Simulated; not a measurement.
## Mg/GaN/Zr: conductance against the thickness of the layer

How fast does the current through Mg/GaN/Zr fall with each added layer? The lower electrode is Mg hcp(0001), the upper one Zr hcp(0001); the barrier is GaN wurtzite(0001) (whole bilayers). In the first transport cell, after relaxation, the nearest pair of electrode and barrier is Mg–N at 2.42 Å, at a slant, at the lower face and Zr–Ga at 3.00 Å, at a slant, at the upper one. All share a net of side 3.205 Å, which strains the lower electrode by +0.5 %, the upper one by -0.8 % and the barrier by -0.5 %, against typed lattice constants near PBE's. The first steps treat the bulk electrodes alone.

Program: an electronic-structure code. Level of theory: PBE DFT, plane waves, PAW files, in the first sound run; inputs show where later runs differ. Results are calculated unless marked as measured.

## Step 1: The structure

It takes space group P6_3/mmc (No. 194, hexagonal). The conventional cell has a = 3.205 Å, b = 3.205 Å, c = 5.173 Å, α = 90.00°, β = 90.00°, γ = 120.00°. Nearest to Mg lie 12 Mg at 3.18 to 3.21 Å.

## Step 2: The strained electrode, electrode Mg hcp(0001)

The electrode is held to the junction's net and relaxed along the normal; its spacing is used for the ideal lead layers.

input.yaml reads:

```yaml
crystal:
  lattice:
    - [3.205, 0.0, 0.0]
    - [-1.6025, 2.7756114191, 0.0]
    - [0.0, 0.0, 5.1729169279]
  atoms:
    - { symbol: Mg, position: [0.0, 0.0, 0.0] }
    - { symbol: Mg, position: [0.3333333333, 0.6666666667, 0.5] }
kpoints:
  mp_grid: { grid: [12, 12, 6] }
scf:
  occupations: { method: fermi_dirac, width: 0.1 }
  max_iter: 150
hamiltonian:
  xc: pbe
relax:
  f_tol: 0.01
  max_steps: 40
  cell: { fix: [a, b, angles] }
```

On the command line:

```console
> dft run input.yaml --threads 4 --pin off --max-ram 10240MiB --backend cpu --events-out ev --progress --plain --runs-dir out
```

Numbers of over 12 decimals in the logs are rounded to 6 here.

What it wrote:

```text
Engine: dft, aarch64-unknown-linux-gnu
Pseudopotentials: kind: paw
Pseudopotential: Mg, paw, valence charge 10, recommended cutoff 420 eV (normal), Mg.paw
Functional definition: PBE
  parameter kappa = 0.804
  parameter beta = 0.066725
  exchange = pbe_x(kappa = kappa, mu = beta*pi^2/3)
  correlation = pbe_c(beta = beta)
Crystal: 2 atoms, lattice volume = 46.017 Å³
Basis set: ecut = 420 eV, 917 PW (Γ), exchange–correlation on 48×48×72 points (8 copies of the dense FFT grid, shifted against one another)
Bands: 14, of which v1, the nominal top of the filled ones, is band 10 counted from 1 (9 counted from 0)
Symmetry: 24 space group operations
Space group: P63/mmc (ITA 194), of the structure as read, at distance tolerance 3.6e-5 Å
k-points: 76 of 864
Non-local potential: Mg, projectors of the file, l = 0: 3, l = 1: 2, l = 2: 1
PAW form: soft (Blöchl's): semilocal exchange-correlation on the pseudo side does not see the compensation charge
PAW one-centre angular grid: Mg, 110 points (default); XC on 64 Gauss nodes
Initial density: superposition of atomic densities (neutral atoms: chi_scale 0, normalization atom), corrected by the library's trained network
Initial wavefunctions: pseudopotential atomic-orbital guess
Functional: x = pbe(κ = 0.804, μ = 0.219515), c = pbe(β = 0.066725)
SCF iter   1: F=—  HF=-3847.623055 eV  |F-HF|=—  |Δ(HF+E_count)|=         —  Δρ=8.87e-4  dr2=4.25e-4  ethr=1.77e-3  ⟨swp⟩=5.0  Hψ=5357  notcnv=0
preconditioner: auto → none  [metal: Δε(μ)=0.212 eV  Ē_g=6.892 eV  σ=0.100 eV  W_gap=0.39  n_scr=8 (ndim 8)  ℏωp=10.9 eV  f_vac=0.000  D(μ)=0.82/eV (n_scr^D=2)  sad-step TF]
SCF iter   2: F=—  HF=-3847.622666 eV  |F-HF|=—  |Δ(HF+E_count)|=   3.89e-4  Δρ=5.89e-4  dr2=1.90e-4  ethr=2.13e-6  ⟨swp⟩=2.0  Hψ=2221  notcnv=0
SCF iter   3: F=—  HF=-3847.622681 eV  |F-HF|=—  |Δ(HF+E_count)|=   1.50e-5  Δρ=2.70e-4  dr2=1.61e-5  ethr=9.52e-7  ⟨swp⟩=2.0  Hψ=1832  notcnv=0
SCF iter   4: F=—  HF=-3847.622680 eV  |F-HF|=—  |Δ(HF+E_count)|=   1.64e-6  Δρ=1.04e-4  dr2=2.10e-6  ethr=8.07e-8  ⟨swp⟩=2.0  Hψ=1672  notcnv=0
iter 5 did not close the SCF: its close was put off for the readings that it lacked (scf_convergence_deferred on its scf_iter line)
SCF iter   5: F=-3847.622678 eV  HF=-3847.622678 eV  |F-HF|=2.66e-9  |Δ(HF+E_count)|=   2.13e-6  Δρ=7.41e-6  dr2=9.08e-9  ethr=1.05e-8  ⟨swp⟩=2.0  Hψ=1757  notcnv=0
SCF iter   6: F=-3847.622678 eV  HF=-3847.622678 eV  |F-HF|=4.56e-9  |Δ(HF+E_count)|=   4.62e-9  Δρ=4.03e-6  dr2=2.94e-9  ethr=4.54e-11  ⟨swp⟩=1.9  Hψ=3329  notcnv=0
SCF 1 converged in 6 iterations: F = -3847.622678 eV  dr2 = 2.94e-9
  greatest PAW one-centre occupation: 1.000 electrons in one spin orbital (limit 2), on the Mg atom at site 1 (counted from 0), in its partial waves of l = 0
relax step   1: F+E_penalty+E_count = -3847.62267771 eV  Δ(F+E_penalty+E_count) = +0.000e0 eV  max|allowed force component| = 6.476e-17 eV/Å  Δτ_max = 0.0000 Å  P = -0.063 GPa  Ω = 46.017 Å³  fix = [a, b, alpha, beta, gamma]  reactions: a +0.003, b +0.003 GPa  (6 SCF iters, dr2 threshold 1.00e-7 eV, accepted)
Crystal: 2 atoms, lattice volume = 45.934 Å³
Initial density: handed on by an earlier stage of this run
Initial wavefunctions: those handed on with the density
iter 1 solved again at ethr=2.18e-9 eV; its pass at ethr=3.10e-3 eV (dr2=4.35e-7 eV) is discarded
SCF iter   1: F=—  HF=-3847.622735 eV  |F-HF|=—  |Δ(HF+E_count)|=         —  Δρ=2.76e-5  dr2=4.43e-7  ethr=2.18e-9  ⟨swp⟩=3.0  Hψ=8083  notcnv=0
preconditioner: auto → none  [metal: Δε(μ)=0.033 eV  Ē_g=6.904 eV  σ=0.100 eV  W_gap=0.08  n_scr=8 (ndim 8)  ℏωp=11.0 eV  f_vac=0.000  D(μ)=0.82/eV (n_scr^D=2)]
SCF iter   2: F=-3847.622744 eV  HF=-3847.622744 eV  |F-HF|=9.02e-8  |Δ(HF+E_count)|=   9.23e-6  Δρ=1.26e-5  dr2=9.18e-8  ethr=4.69e-10  ⟨swp⟩=3.2  Hψ=3757  notcnv=0
SCF 2 converged in 2 iterations: F = -3847.622744 eV  dr2 = 9.18e-8
relax step   2: F+E_penalty+E_count = -3847.62274407 eV  Δ(F+E_penalty+E_count) = -6.636e-5 eV  max|allowed force component| = 1.156e-16 eV/Å  Δτ_max = 0.0000 Å  P = +0.002 GPa  Ω = 45.934 Å³  energy of the carried Pulay correction = +1.619e-6 eV  fix = [a, b, alpha, beta, gamma]  reactions: a +0.031, b +0.031 GPa  (2 SCF iters, dr2 threshold 9.38e-8 eV, accepted)
Crystal: 2 atoms, lattice volume = 45.901 Å³
Basis set: ecut = 420 eV, 905 PW (Γ), exchange–correlation on 48×48×72 points (8 copies of the dense FFT grid, shifted against one another)
iter 1 solved again at ethr=1.40e-9 eV; its pass at ethr=3.10e-3 eV (dr2=2.81e-7 eV) is discarded
SCF iter   1: F=—  HF=-3847.622742 eV  |F-HF|=—  |Δ(HF+E_count)|=         —  Δρ=2.32e-5  dr2=3.22e-7  ethr=1.40e-9  ⟨swp⟩=2.1  Hψ=7328  notcnv=0
preconditioner: auto → none  [metal: Δε(μ)=0.038 eV  Ē_g=6.907 eV  σ=0.100 eV  W_gap=0.09  n_scr=8 (ndim 8)  ℏωp=11.0 eV  f_vac=0.000  D(μ)=0.81/eV (n_scr^D=2)]
SCF iter   2: F=—  HF=-3847.622750 eV  |F-HF|=—  |Δ(HF+E_count)|=   8.22e-6  Δρ=1.08e-5  dr2=6.80e-8  ethr=1.40e-9  ⟨swp⟩=2.1  Hψ=1256  notcnv=0
SCF iter   3: F=-3847.622750 eV  HF=-3847.622750 eV  |F-HF|=4.55e-11  |Δ(HF+E_count)|=   6.56e-8  Δρ=7.20e-7  dr2=2.26e-10  ethr=3.75e-11  ⟨swp⟩=3.1  Hψ=4127  notcnv=0
SCF 3 converged in 3 iterations: F = -3847.622750 eV  dr2 = 2.26e-10
relax step   3: F+E_penalty+E_count = -3847.62275019 eV  Δ(F+E_penalty+E_count) = -6.117e-6 eV  max|allowed force component| = 5.782e-17 eV/Å  Δτ_max = 0.0000 Å  P = +0.029 GPa  Ω = 45.901 Å³  energy of the carried Pulay correction = +2.257e-6 eV  fix = [a, b, alpha, beta, gamma]  reactions: a +0.043, b +0.043 GPa  (3 SCF iters, dr2 threshold 7.50e-9 eV, accepted)
Initial wavefunctions: pseudopotential atomic-orbital guess (no wavefunctions were taken with the density)
iter 1 solved again at ethr=2.63e-8 eV; its pass at ethr=3.10e-3 eV (dr2=5.26e-6 eV) is discarded
SCF iter   1: F=—  HF=-3847.622741 eV  |F-HF|=—  |Δ(HF+E_count)|=         —  Δρ=1.49e-6  dr2=7.81e-10  ethr=2.63e-8  ⟨swp⟩=3.6  Hψ=8532  notcnv=0
SCF iter   2: F=—  HF=-3847.622748 eV  |F-HF|=—  |Δ(HF+E_count)|=   7.10e-6  Δρ=6.39e-7  dr2=4.09e-11  ethr=3.91e-12  ⟨swp⟩=3.0  Hψ=2192  notcnv=0
SCF iter   3: F=-3847.622748 eV  HF=-3847.622748 eV  |F-HF|=1.82e-11  |Δ(HF+E_count)|=  3.73e-11  Δρ=3.13e-7  dr2=9.98e-12  ethr=1.00e-12  ⟨swp⟩=5.0  Hψ=3874  notcnv=0
SCF 4 converged in 3 iterations: F = -3847.622748 eV  dr2 = 9.98e-12
relax step   4: F+E_penalty+E_count = -3847.62274761 eV  Δ(F+E_penalty+E_count) = +2.581e-6 eV  max|allowed force component| = 5.551e-17 eV/Å  Δτ_max = 0.0000 Å  P = +0.029 GPa  Ω = 45.901 Å³  fix = [a, b, alpha, beta, gamma]  reactions: a +0.043, b +0.043 GPa  stress off target by 1.01e-3 GPa on what of the cell is left free  SCF on the basis re-selected at this cell (its energy is not comparable with the rows above)  (3 SCF iters)
basis re-selected at this cell: Δ(F+E_penalty+E_count) = +2.581e-6 eV, ΔP = +0.000 GPa vs the last step (what re-selecting the basis moved, of the pressure what is left beyond the Pulay correction that the steps carried, after the strain that the cell walked since its last selection, with what the two solves' SCF thresholds leave and, on support functions, any second-order correction that the steps lacked; it is no m [...]
SCF converged after 3 iterations
Free energy (F): -3847.622748 eV
Harris-Foulkes:  -3847.622748 eV  (|F-HF|=1.82e-11)
Internal energy: -3847.596247 eV  (E = F + TS)
E sigma→0 (E₀):  -3847.609497 eV
Entropy (-TS):   -0.026500 eV (-13.250 meV/atom)
Fermi energy:    5.623708 eV
--- Per-component energies (eV) ---
  E_band       = -714.856197
  E_kinetic    = 149.668042
  E_local      = -3240.693187  (includes V_loc(G=0)·N_el)
  E_nonlocal   = 191.379346
  E_hartree    = 1157.321223
  E_xc         = -56.825079
  E_vxc        = -73.305456  (∫ρ·V_xc dr)
  E_paw        = -585.048218  (= ΣΔE_a)
  E_vpaw       = -56.547371  (= ΣTr[D̂ρ^β])
  E_aug_tail   = -0.000007  (compensation charges beyond the density's cutoff)
  E_ewald      = -1463.398366
  E_smearing   = -0.026500  (= −TS)
  E_closure    = 0.000000  (closes the sum)
  Σ components = -3847.622748   (vs F -3847.622748, Δ=0.00e0)
--- Forces (eV/Å), atoms counted from 1 ---
  atom   1  Mg     0.00000000     0.00000000    -0.00000000
  atom   2  Mg    -0.00000000    -0.00000000     0.00000000
  max |Σ_I F_I| component: 4.63e-18 eV/Å
--- Stress (GPa, compression-positive) ---
        0.042799       0.000000      -0.000000
        0.000000       0.042799       0.000000
       -0.000000       0.000000       0.001012
  P = ⅓ Tr σ = 0.0289 GPa (0.289 kbar)
--- Relaxed structure (3 steps of the walk, 3 accepted, 1 SCFs on fresh bases) ---
  F+E_penalty+E_count = -3847.62274761 eV   max|allowed force component| = 5.551e-17 eV/Å   (the final SCF, on the basis selected at the relaxed cell)
  cell:  # Å, volume = 45.9008 Å³
    - [3.205000, 0, 0]
    - [-1.602500, 2.775611, 0]
    - [0, 0, 5.159806]
  atoms:
    - { symbol: Mg, position: [9.251858539620023e-18, -5.088522196306341e-17, 0] }
    - { symbol: Mg, position: [0.333333, 0.666667, 0.5] }
```

The job ended after 3.6 s (4 threads of Arm Neoverse N1, shared host; peak memory 0.33 GiB).

The steps of the relaxation:

```tsv
step	energy less that of the first step (eV)	largest force component (eV/Å)	pressure (GPa)	volume (Å³)
1	0.0000	0.0000	-0.06	46.02
2	-0.0001	0.0000	0.00	45.93
3	-0.0001	0.0000	0.03	45.90
4*	-0.0001	0.0000	0.03	45.90
```

Relaxation steps marked * repeat the geometry before them on a plane-wave basis chosen anew for their cell, so energy and pressure can jump there.

Forces are held to the 24 operations that the run works with; a distortion that breaks them can't arise in this run.

```tsv
conventional cell, symmetrised	before	after	change
a (Å)	3.205	3.205	-0.0 %
b (Å)	3.205	3.205	-0.0 %
c (Å)	5.173	5.160	-0.3 %
volume (Å³/atom)	23.01	22.95	-0.3 %
```

The relaxed structure:

```
Mg
1.0
     3.20500    0.00000    0.00000
    -1.60250    2.77561    0.00000
     0.00000    0.00000    5.15981
Mg
2
Direct
  0.00000 0.00000 0.00000
  0.33333 0.66667 0.50000
```

Numbers from this step:

```yaml
free_energy: -3847.6227 eV
fermi_energy: 5.624 eV
pressure: 0.02887 GPa
```

## Step 3: Layer spacing of the electrode, electrode Zr hcp(0001)

System of this step: Zr. Symmetry: P6_3/mmc, No. 194, hexagonal system. Conventional cell: a = 3.205 Å, b = 3.205 Å, c = 5.198 Å, α = 90.00°, β = 90.00°, γ = 120.00°. Zr has 12 Zr at 3.19 to 3.21 Å nearest.

The electrode is held to the junction's net and relaxed along the normal; its spacing is used for the ideal lead layers.

input.yaml, the sections that differ from step 2:

```yaml
crystal:
  lattice:
    - [3.205, 0.0, 0.0]
    - [-1.6025, 2.7756114191, 0.0]
    - [0.0, 0.0, 5.1980108359]
  atoms:
    - { symbol: Zr, position: [0.0, 0.0, 0.0] }
    - { symbol: Zr, position: [0.3333333333, 0.6666666667, 0.5] }
# kpoints, scf, hamiltonian, relax: as in step 2
```

What it wrote:

```text
[...]
Crystal: 2 atoms, lattice volume = 46.241 Å³
Basis set: ecut = 420 eV, 917 PW (Γ), exchange–correlation on 48×48×72 points (8 copies of the dense FFT grid, shifted against one another)
Bands: 16, of which v1, the nominal top of the filled ones, is band 12 counted from 1 (11 counted from 0)
Symmetry: 24 space group operations
[...]
k-points: 76 of 864
[...]
SCF iter   1: F=—  HF=-8367.701859 eV  |F-HF|=—  |Δ(HF+E_count)|=         —  Δρ=2.65e-3  dr2=1.11e-3  ethr=1.77e-3  ⟨swp⟩=4.8  Hψ=5155  notcnv=0
[...]
SCF iter   6: F=-8367.701478 eV  HF=-8367.701478 eV  |F-HF|=9.44e-10  |Δ(HF+E_count)|=   6.02e-9  Δρ=3.42e-6  dr2=3.38e-9  ethr=2.90e-10  ⟨swp⟩=1.8  Hψ=3800  notcnv=0
SCF 1 converged in 6 iterations: F = -8367.701478 eV  dr2 = 3.38e-9
[...]
relax step   1: F+E_penalty+E_count = -8367.70147797 eV  Δ(F+E_penalty+E_count) = +0.000e0 eV  max|allowed force component| = 5.320e-17 eV/Å  Δτ_max = 0.0000 Å  P = +1.127 GPa  Ω = 46.241 Å³  fix = [a, b, alpha, beta, gamma]  reactions: a +1.481, b +1.481 GPa  (6 SCF iters, dr2 threshold 1.00e-7 eV, accepted)
Crystal: 2 atoms, lattice volume = 46.423 Å³
[...]
SCF iter   3: F=-8367.701567 eV  HF=-8367.701567 eV  |F-HF|=7.21e-9  |Δ(HF+E_count)|=   9.47e-7  Δρ=1.16e-5  dr2=5.53e-8  ethr=8.33e-10  ⟨swp⟩=3.0  Hψ=4726  notcnv=0
SCF 2 converged in 3 iterations: F = -8367.701567 eV  dr2 = 5.53e-8
relax step   2: F+E_penalty+E_count = -8367.70156655 eV  Δ(F+E_penalty+E_count) = -8.858e-5 eV  max|allowed force component| = 5.089e-17 eV/Å  Δτ_max = 0.0000 Å  P = +0.732 GPa  Ω = 46.423 Å³  energy of the carried Pulay correction = -2.151e-5 eV  fix = [a, b, alpha, beta, gamma]  reactions: a +1.208, b +1.208 GPa  (3 SCF iters, dr2 threshold 2.00e-7 eV, accepted)
Crystal: 2 atoms, lattice volume = 46.360 Å³
[...]
SCF iter   3: F=-8367.701618 eV  HF=-8367.701618 eV  |F-HF|=1.09e-9  |Δ(HF+E_count)|=   6.36e-8  Δρ=3.39e-6  dr2=4.98e-9  ethr=5.12e-10  ⟨swp⟩=3.0  Hψ=4180  notcnv=0
SCF 3 converged in 3 iterations: F = -8367.701618 eV  dr2 = 4.98e-9
relax step   3: F+E_penalty+E_count = -8367.70161815 eV  Δ(F+E_penalty+E_count) = -5.160e-5 eV  max|allowed force component| = 7.401e-17 eV/Å  Δτ_max = 0.0000 Å  P = +0.867 GPa  Ω = 46.360 Å³  energy of the carried Pulay correction = -1.407e-5 eV  fix = [a, b, alpha, beta, gamma]  reactions: a +1.302, b +1.302 GPa  (3 SCF iters, dr2 threshold 1.23e-7 eV, accepted)
[...]
SCF iter   4: F=-8367.701632 eV  HF=-8367.701632 eV  |F-HF|=1.27e-11  |Δ(HF+E_count)|=  1.22e-10  Δρ=1.51e-7  dr2=2.32e-12  ethr=1.00e-12  ⟨swp⟩=5.0  Hψ=4831  notcnv=0
SCF 4 converged in 4 iterations: F = -8367.701632 eV  dr2 = 2.32e-12
relax step   4: F+E_penalty+E_count = -8367.70163199 eV  Δ(F+E_penalty+E_count) = -1.384e-5 eV  max|allowed force component| = 7.401e-17 eV/Å  Δτ_max = 0.0000 Å  P = +0.868 GPa  Ω = 46.360 Å³  fix = [a, b, alpha, beta, gamma]  reactions: a +1.302, b +1.302 GPa  stress off target by 1.70e-3 GPa on what of the cell is left free  SCF on the basis re-selected at this cell (its energy is not comparable with the rows above)  (4 SCF iters)
basis re-selected at this cell: Δ(F+E_penalty+E_count) = -1.384e-5 eV, ΔP = +0.000 GPa vs the last step (what re-selecting the basis moved, of the pressure what is left beyond the Pulay correction that the steps carried, after the strain that the cell walked since its last selection, with what the two solves' SCF thresholds leave and, on support functions, any second-order correction that the steps lacked; it is no m [...]
SCF converged after 4 iterations
Free energy (F): -8367.701632 eV
[...]
Internal energy: -8367.628325 eV  (E = F + TS)
E sigma→0 (E₀):  -8367.664978 eV
Entropy (-TS):   -0.073307 eV (-36.654 meV/atom)
Fermi energy:    14.042542 eV
[...]
--- Stress (GPa, compression-positive) ---
        1.302239       0.000000       0.000000
        0.000000       1.302239       0.000000
        0.000000       0.000000      -0.001697
  P = ⅓ Tr σ = 0.8676 GPa (8.676 kbar)
--- Band table (eV; the first three rows and the last of 76) ---
  k-point 0: bands = [... 8 lower, 8.4203, 11.0256, 14.9181, 14.9747, 14.9747, 15.1028, 15.6243, 15.6243]
  k-point 1: bands = [... 8 lower, 8.6451, 10.9940, 14.7228, 14.7532, 14.8891, 14.8891, 15.4763, 15.4763]
  k-point 2: bands = [... 8 lower, 9.2639, 10.7479, 14.1299, 14.3635, 14.8191, 14.8191, 15.1707, 15.1707]
  k-point 75: bands = [... 8 lower, 12.6423, 12.6423, 12.8174, 12.8174, 14.0514, 14.0514, 16.0772, 16.0772]
--- Relaxed structure (3 steps of the walk, 3 accepted, 1 SCFs on fresh bases) ---
[...]
cell:  # Å, volume = 46.3597 Å³
    - [3.205000, 0, 0.0]
    - [-1.602500, 2.775611, 0.0]
    - [0.0, 0.0, 5.211391]
  atoms:
    - { symbol: Zr, position: [9.251858539620026e-18, -5.0885221963063406e-17, 0.0] }
    - { symbol: Zr, position: [0.333333, 0.666667, 0.5] }
```

Wall time 4.4 s (4 threads); peak memory 0.38 GiB.

Relaxation path:

```tsv
step	energy less that of the first step (eV)	largest force component (eV/Å)	pressure (GPa)	volume (Å³)
1	0.0000	0.0000	1.13	46.24
2	-0.0001	0.0000	0.73	46.42
3	-0.0001	0.0000	0.87	46.36
4*	-0.0002	0.0000	0.87	46.36
```

Relaxation steps marked * repeat the geometry before them on a plane-wave basis chosen anew for their cell, so energy and pressure can jump there.

The run keeps the 24 symmetry operations that it works with, so distortions that break them were not tested.

```tsv
conventional cell, symmetrised	before	after	change
a (Å)	3.205	3.205	-0.0 %
b (Å)	3.205	3.205	-0.0 %
c (Å)	5.198	5.211	+0.3 %
volume (Å³/atom)	23.12	23.18	+0.3 %
```

The relaxed structure:

```cif
data_structure
_symmetry_space_group_name_H-M 'P 1'
_symmetry_Int_Tables_number 1
_cell_length_a 3.2050
_cell_length_b 3.2050
_cell_length_c 5.2114
_cell_angle_alpha 90.000
_cell_angle_beta 90.000
_cell_angle_gamma 120.000
_cell_volume 46.36
loop_
_atom_site_label
_atom_site_type_symbol
_atom_site_fract_x
_atom_site_fract_y
_atom_site_fract_z
_atom_site_occupancy
Zr1 Zr 0.00000 0.00000 0.00000 1
Zr2 Zr 0.33333 0.66667 0.50000 1
```

Numbers from this step:

* free energy: -8367.7016 eV
* Fermi energy: 14.04 eV
* pressure: 0.8676 GPa

The cell grew by 0.3 % in volume.

(Part 1 of 5 ends here.)

[Logs are printed without paths, hosts, clocks, repeated set-up lines and the standing remarks that a program may print on its own settings, such as how far it seeks lower states.]

[Hosts, paths, dates, database ids (printed as entryN), source tags and the programs' standing remarks are cut or masked in the printed files.]
